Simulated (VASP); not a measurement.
# B16As15 (a cell with a defect) in VASP: notebook

The runs below take B16As15 (a cell with a defect) through single point, relaxation of the atoms, with PBE.

Everything below comes from runs of VASP 6.6.1. Logs are shortened: lines on timing, memory, paths and dates and some standing lists are left out, and cuts for length are marked.

### Step 1. Starting point

The cell holds a defect, 31 atoms: a = 8.330 Å, b = 8.330 Å, c = 8.330 Å, α = 109.47°, β = 109.47°, γ = 109.47°.

The cell was built by a generator and needn't be a form met in nature.

### Step 2. Single point, PBE

INCAR

```
SYSTEM = B16As15
  ALGO = Normal
  EDIFF = 1E-7
  ENCUT = 520
  GGA = PE
  ISIF = 2
  ISMEAR = -1
  LASPH = .True.
  LCHARG = .False.
  LREAL = Auto
  LWAVE = .False.
  NBANDS = 82
  NELECT = 121.0
  NELM = 100
  PREC = Accurate
  SIGMA = 0.01
```

KPOINTS

```
Automatic mesh
0
Gamma
  1 1 1
  0.25 0.25 0.25
```

POSCAR

```
B16As15
1.0
   -4.8093418000      4.8093418000     -4.8093418000
    4.8093418000      4.8093418000      4.8093418000
    4.8093418000     -4.8093418000     -4.8093418000
B As
16 15
Direct
    0.0004263017     -0.0027681931      0.7501309700
   -0.0037858314      0.2475054826      0.4986513476
    0.0006010140      0.4987327903      0.2484504867
    0.0394806946      0.7893560536      0.0405078834
    0.2505665993      0.0003688450      0.5032793887
    0.2509953426      0.2519616266      0.2519295694
    0.2476017655      0.4987908224      0.0017696748
    0.2476801435      0.7503104723      0.7501976516
    0.5022008638      0.0002625354      0.2517704614
    0.4976336940      0.2473525681     -0.0027291499
    0.4589927927      0.4987725896      0.7501743184
    0.4975932675      0.7458632395      0.4986829417
    0.7490578922     -0.0027039021      0.0017642235
    0.7491634699      0.2083921917      0.7501073464
    0.7492355715      0.4989541133      0.4599297497
    0.7492112960      0.7503135802      0.2485509748
   -0.0023322727      0.0001889709     -0.0011912497
    0.0019661315      0.2502404927      0.7502267580
    0.0019080809      0.4988926737      0.5015814194
   -0.0021984411      0.7474452423      0.2515372486
    0.2490728459     -0.0012188479      0.7501893296
    0.2478514247      0.2459387330      0.4974396097
    0.2490659194      0.4986428093      0.2501914379
    0.2505860755      0.7475343590     -0.0011006077
    0.4963253556     -0.0026788154      0.4974133767
    0.4964637771      0.2460117023      0.2486123693
    0.5004358585      0.4989417570      0.0029747565
    0.5003877551      0.7514765707      0.7501502317
    0.7492186951     -0.0011892689      0.2502778964
    0.7490893226      0.2500898662      0.0028792571
    0.7491118131      0.7515265301      0.5015679020
```

Potentials or basis: VASP PAW PBE potentials, release 64 (B, As).

The run is started by

```bash
> cat potpaw_PBE.64/B/POTCAR potpaw_PBE.64/As/POTCAR > POTCAR
> mpirun -np 1 vasp_std > vasp.out
```

OUTCAR:

```text
SYSTEM = B16As15
   EDIFF = 1E-7
   ENCUT = 520
   GGA = PE
   ISIF = 2
   ISMEAR = -1
   LASPH = .True.
   LREAL = Auto
   NELECT = 121.0
   NELM = 100
   PREC = Accurate

 ion  position               nearest neighbor table
   1  0.000  0.997  0.750-  21 2.07  31 2.07  17 2.07  18 2.10
   2  0.996  0.248  0.499-  29 2.07  19 2.07  18 2.07  22 2.10
   3  0.001  0.499  0.248-  23 2.07  30 2.07  20 2.07  19 2.10
   4  0.039  0.789  0.041-  17 2.01  20 2.02  24 2.02
   5  0.251  0.000  0.503-  21 2.07  22 2.07  25 2.07  20 2.10
   6  0.251  0.252  0.252-  23 2.07  26 2.07  22 2.07  17 2.11
   7  0.248  0.499  0.002-  23 2.07  18 2.07  24 2.07  27 2.10
   8  0.248  0.750  0.750-  21 2.07  19 2.07  24 2.07  28 2.10
   9  0.502  0.000  0.252-  29 2.07  25 2.07  26 2.07  24 2.10
  10  0.498  0.247  0.997-  21 2.07  30 2.07  27 2.07  26 2.10
  11  0.459  0.499  0.750-  28 2.02  27 2.02  22 2.02
  12  0.498  0.746  0.499-  23 2.07  28 2.07  31 2.07  25 2.10
  13  0.749  0.997  0.002-  29 2.07  17 2.07  28 2.07  30 2.10
  14  0.749  0.208  0.750-  18 2.02  25 2.02  30 2.02
  15  0.749  0.499  0.460-  31 2.02  19 2.02  26 2.02
  16  0.749  0.750  0.249-  29 2.07  20 2.07  27 2.07  31 2.10
  17  0.998  0.000  0.999-   4 2.01   1 2.07  13 2.07   6 2.11
  18  0.002  0.250  0.750-  14 2.02   7 2.07   2 2.07   1 2.10
  19  0.002  0.499  0.502-  15 2.02   2 2.07   8 2.07   3 2.10
  20  0.998  0.747  0.252-   4 2.02  16 2.07   3 2.07   5 2.10
  21  0.249  0.999  0.750-   5 2.07   8 2.07  10 2.07   1 2.07
[... 8 lines left out ...]
  30  0.749  0.250  0.003-  14 2.02   3 2.07  10 2.07  13 2.10
  31  0.749  0.752  0.502-  15 2.02   1 2.07  12 2.07  16 2.10

  LATTYP: Found a body centered cubic cell.
 ALAT       =     9.6186836000

  Lattice vectors:

 A1 = (  -4.8093418000,   4.8093418000,  -4.8093418000)
 A2 = (   4.8093418000,   4.8093418000,   4.8093418000)
 A3 = (   4.8093418000,  -4.8093418000,  -4.8093418000)

Analysis of symmetry for initial positions (statically):
=====================================================================
 Subroutine PRICEL returns:
 Original cell was already a primitive cell.

 Routine SETGRP: Setting up the symmetry group for a
 body centered cubic supercell.

 Subroutine GETGRP returns: Found  1 space group operations
 (whereof  1 operations were pure point group operations)
 out of a pool of 48 trial point group operations.

The static configuration has the point symmetry C_1 .

Analysis of symmetry for dynamics (positions and initial velocities):
=====================================================================
 Subroutine PRICEL returns:
 Original cell was already a primitive cell.

 Routine SETGRP: Setting up the symmetry group for a
 body centered cubic supercell.

 Subroutine GETGRP returns: Found  1 space group operations
 (whereof  1 operations were pure point group operations)
 out of a pool of 48 trial point group operations.

The dynamic configuration has the point symmetry C_1 .

 Subroutine INISYM returns: Found  1 space group operations
 (whereof  1 operations are pure point group operations),
 and found     1 'primitive' translations

----------------------------------------------------------------------------------------

                                     Primitive cell

  volume of cell :     444.9559

  direct lattice vectors                    reciprocal lattice vectors
    -4.809341800  4.809341800 -4.809341800     0.000000000  0.103964330 -0.103964330
     4.809341800  4.809341800  4.809341800     0.103964330  0.103964330  0.000000000
     4.809341800 -4.809341800 -4.809341800     0.103964330  0.000000000 -0.103964330

  length of vectors
     8.330024349  8.330024349  8.330024349     0.147027766  0.147027766  0.147027766

  position of ions in fractional coordinates (direct lattice)
     0.000426302  0.997231807  0.750130970
     0.996214169  0.247505483  0.498651348
     0.000601014  0.498732790  0.248450487
     0.039480695  0.789356054  0.040507883
     0.250566599  0.000368845  0.503279389
     0.250995343  0.251961627  0.251929569
[... 23 lines left out ...]
     0.749089323  0.250089866  0.002879257
     0.749111813  0.751526530  0.501567902

  ion indices of the primitive-cell ions
   primitive index   ion index
                 1           1
                 2           2
                 3           3
                 4           4
                 5           5
                 6           6
[... 23 lines left out ...]
                30          30
                31          31

----------------------------------------------------------------------------------------

 KPOINTS: Automatic mesh

Automatic generation of k-mesh.
 Grid dimensions read from file:
 generate k-points for:    1    1    1

 Generating k-lattice:

  Cartesian coordinates                     Fractional coordinates (reciprocal lattice)
     0.000000000  0.103964330 -0.103964330     1.000000000  0.000000000  0.000000000
     0.103964330  0.103964330  0.000000000     0.000000000  1.000000000  0.000000000
     0.103964330  0.000000000 -0.103964330     0.000000000  0.000000000  1.000000000

  Length of vectors
     0.147027766  0.147027766  0.147027766

  Shift w.r.t. Gamma in fractional coordinates (k-lattice)
     0.250000000  0.250000000  0.250000000

 Subroutine IBZKPT returns following result:
 ===========================================

 Found      1 irreducible k-points:

 Following reciprocal coordinates:
            Coordinates               Weight
  0.250000  0.250000  0.250000      2.000000
   k-points           NKPTS =      1   k-points in BZ     NKDIM =      1   number of bands    NBANDS=     82
   number of dos      NEDOS =    301   number of ions     NIONS =     31
   total plane-waves  NPLWV = 262144
   dimension x,y,z NGX =    64 NGY =   64 NGZ =   64
   dimension x,y,z NGXF=   128 NGYF=  128 NGZF=  128
   ions per type =              16  15
   NGX,Y,Z   is equivalent  to a cutoff of  12.77, 12.77, 12.77 a.u.
   NGXF,Y,Z  is equivalent  to a cutoff of  25.55, 25.55, 25.55 a.u.
 SYSTEM =  B16As15
   PREC   = accura    normal or accurate (medium, high low for compatibility)
   ISTART =      0    job   : 0-new  1-cont  2-samecut
   ICHARG =      2    charge: 1-file 2-atom 10-const
   ISPIN  =      1    spin polarized calculation?
   LNONCOLLINEAR =      F non collinear calculations
   LSORBIT =      F    spin-orbit coupling
   LASPH  =      T    aspherical Exc in radial PAW
   ENCUT  =  520.0 eV  38.22 Ry    6.18 a.u.  15.49 15.49 15.49*2*pi/ulx,y,z
   NELM   =    100;   NELMIN=  2; NELMDL= -5     # of ELM steps
   EDIFF  = 0.1E-06   stopping-criterion for ELM
   LREAL  =      T    real-space projection
   EDIFFG = 0.1E-05   stopping-criterion for IOM
   NSW    =      0    number of steps for IOM
   IBRION =     -1    ionic relax: 0-MD 1-quasi-New 2-CG
   NFREE  =      0    steps in history (QN), initial steepest desc. (CG)
   ISIF   =      2    stress and relaxation
   ISYM   =      2    0-nonsym 1-usesym 2-fastsym
   POTIM  = 0.5000    time-step for ionic-motion
   TEBEG  =    0.0;   TEEND  =   0.0 temperature during run
   PSTRESS=    0.0 pullay stress
   NELECT =     121.0000    total number of electrons
   NUPDOWN=      -1.0000    fix difference up-down
   EMIN   =  10.00;   EMAX   =-10.00  energy-range for DOS
   EFERMI =   0.00;   METHOD = LEGACY
   ISMEAR =    -1;   SIGMA  =   0.01  broadening in eV -4-tet -1-fermi 0-gaus
   EFERMI_NEDOS =   21; number of points for ismear=-14 and -15
   IALGO  =     38    algorithm
   IMIX   =      4    mixing-type and parameters
     AMIX     =   0.40;   BMIX     =  1.00
     AMIX_MAG =   1.60;   BMIX_MAG =  1.00
  volume/ion in A,a.u.               =      14.35        96.86
  Fermi-wavevector in a.u.,A,eV,Ry     =   1.060631  2.004302 15.305712  1.124938
  Thomas-Fermi vector in A             =   2.196019
   LORBIT       =      0    0 simple, 1 ext, 2 COOP (PROOUT), +10 PAW based schemes
   GGA     = PE    functional components
   LHFCALC =     F    Hartree Fock is set to
   AEXX    =    0.0000 exact exchange contribution
   IVDW    =     0    specifies the selected vdW correction
   LEPSILON=     F    determine dielectric tensor
   LRPA    =     F    only Hartree local field effects (RPA)
 non-spin polarized calculation
  energy-cutoff  :      520.00
  volume of cell :      444.96
 maximum number of plane-waves:     11992
 NGX is ok and might be reduce to    64
   NGX = 31   NGY = 31   NGZ = 31

 number of electron     120.9999999 magnetization

 Free energy of the ion-electron system (eV)
  ---------------------------------------------------
  ext. energy  EPLUGINS =         0.00000000
  ---------------------------------------------------
  free energy    TOTEN  =      -181.83188295 eV

  energy without entropy =     -181.81802000  energy(sigma->0) =     -181.82495147

 E-fermi :   4.8342     XC(G=0): -10.1611

 val. band max:        4.8342187562   @ k =   0.2500   0.2500   0.2500
 cond. band min:       6.4361812807   @ k =   0.2500   0.2500   0.2500
 fundamental gap:      1.6019625245
 Fermi energy:         4.8342187562

 k-point     1 :       0.2500    0.2500    0.2500
  band No.  band energies     occupation
      1      -8.8048      2.00000
      2      -8.8045      2.00000
      3      -8.8043      2.00000
      4      -8.4099      2.00000
      5      -6.6195      2.00000
      6      -6.6187      2.00000
[... 64 lines left out ...]
     71       8.1519      0.00000
     72       8.1715      0.00000
 [bands above 72 left out]

------------------------ aborting loop because EDIFF is reached ----------------------------------------

  FORCE on cell =-STRESS in cart. coord.  units (eV):
  Direction    XX          YY          ZZ          XY          YZ          ZX
  --------------------------------------------------------------------------------------
  -------------------------------------------------------------------------------------
  Total      -13.6183888    -13.6122901    -13.6277465      0.0178891      0.0296752      0.0275229
  in kB      -49.0364914    -49.0145315    -49.0701862      0.0644143      0.1068531      0.0991034
  external PRESSURE =     -49.0404030 kB  Pullay stress =       0.0000000 kB

 VOLUME and BASIS-vectors are now :
 -----------------------------------------------------------------------------
  energy-cutoff  :      520.00
  volume of cell :      444.96
      direct lattice vectors                 reciprocal lattice vectors
    -4.809341800  4.809341800 -4.809341800     0.000000000  0.103964330 -0.103964330
     4.809341800  4.809341800  4.809341800     0.103964330  0.103964330  0.000000000
     4.809341800 -4.809341800 -4.809341800     0.103964330  0.000000000 -0.103964330

 POSITION                                       TOTAL-FORCE (eV/Angst)
 -----------------------------------------------------------------------------------
      8.40161      1.19044      1.18634         0.002144      0.019747     -0.007401
     -1.20261      3.58329     -5.99898        -0.012294     -0.010218     -0.021877
      3.59057      1.20658      1.20080         0.018836     -0.016609     -0.016327
      3.80122      3.79134      3.41159        -0.028331     -0.027882      0.000562
      1.21716     -1.21361     -3.62373        -0.025937     -0.009134     -0.005697
      1.21626      1.20728     -1.20697        -0.019695     -0.025408      0.025027
[... 23 lines left out ...]
     -2.38601      4.79155     -2.41371         0.007722     -0.004844      0.002186
      2.42382      4.80487     -2.40060         0.005929      0.009957      0.018371
 -----------------------------------------------------------------------------------
    total drift:                                0.004573      0.040078      0.004894

  FREE ENERGIE OF THE ION-ELECTRON SYSTEM (eV)
  ---------------------------------------------------
  free  energy   TOTEN  =      -181.8318829462 eV

  energy  without entropy=     -181.8180200026  energy(sigma->0) =     -181.82495147
```

Run time: 1.8 min. Hardware: 1 thread of Intel Xeon Platinum 8488C (Sapphire Rapids), shared host; peak memory 0.56 GiB.

What came out:

| Item | Value |
| --- | --- |
| Free energy | -181.8319 eV |
| Largest force | 0.041 eV/Å |
| Band gap on the k mesh | none (metal or under the smearing width) |

Forces in eV/Å, atoms in the order of the input:
```
B    0.002  0.020 -0.007
B   -0.012 -0.010 -0.022
B    0.019 -0.017 -0.016
B   -0.028 -0.028  0.001
B   -0.026 -0.009 -0.006
B   -0.020 -0.025  0.025
B   -0.001  0.010 -0.001
B    0.000  0.001 -0.002
B   -0.005  0.002  0.012
B   -0.006  0.004  0.011
B   -0.014  0.009 -0.012
B   -0.005 -0.006  0.001
B   -0.002  0.006  0.008
B    0.024  0.010  0.018
B    0.005 -0.032 -0.016
B    0.019 -0.019 -0.013
As   0.016  0.020  0.005
As  -0.009  0.002  0.009
As  -0.009  0.015  0.002
As   0.001 -0.001 -0.003
As   0.010  0.010 -0.001
As   0.014  0.008  0.013
As   0.009  0.029 -0.002
As  -0.007 -0.003  0.002
As   0.007 -0.002  0.010
As   0.013 -0.013 -0.015
As  -0.013 -0.010 -0.020
As  -0.004  0.010 -0.008
As   0.008  0.015  0.006
As   0.008 -0.005  0.002
As   0.006  0.010  0.018
```

Levels at points of the mesh, in eV from the Fermi level:
```csv
k point,band 58,band 59,band 60,band 61,band 62,band 63,band 64,band 65
"(0.25, 0.25, 0.25)",-0.54,-0.54,-0.53,0.00,1.60,1.60,1.60,3.00
```

Caveat: the cell carries a net charge on a neutralising background, which shifts energy and pressure; the cell is charged against a uniform background, so pressure and absolute levels hang on convention.

(Part 1 of 3 ends here.)
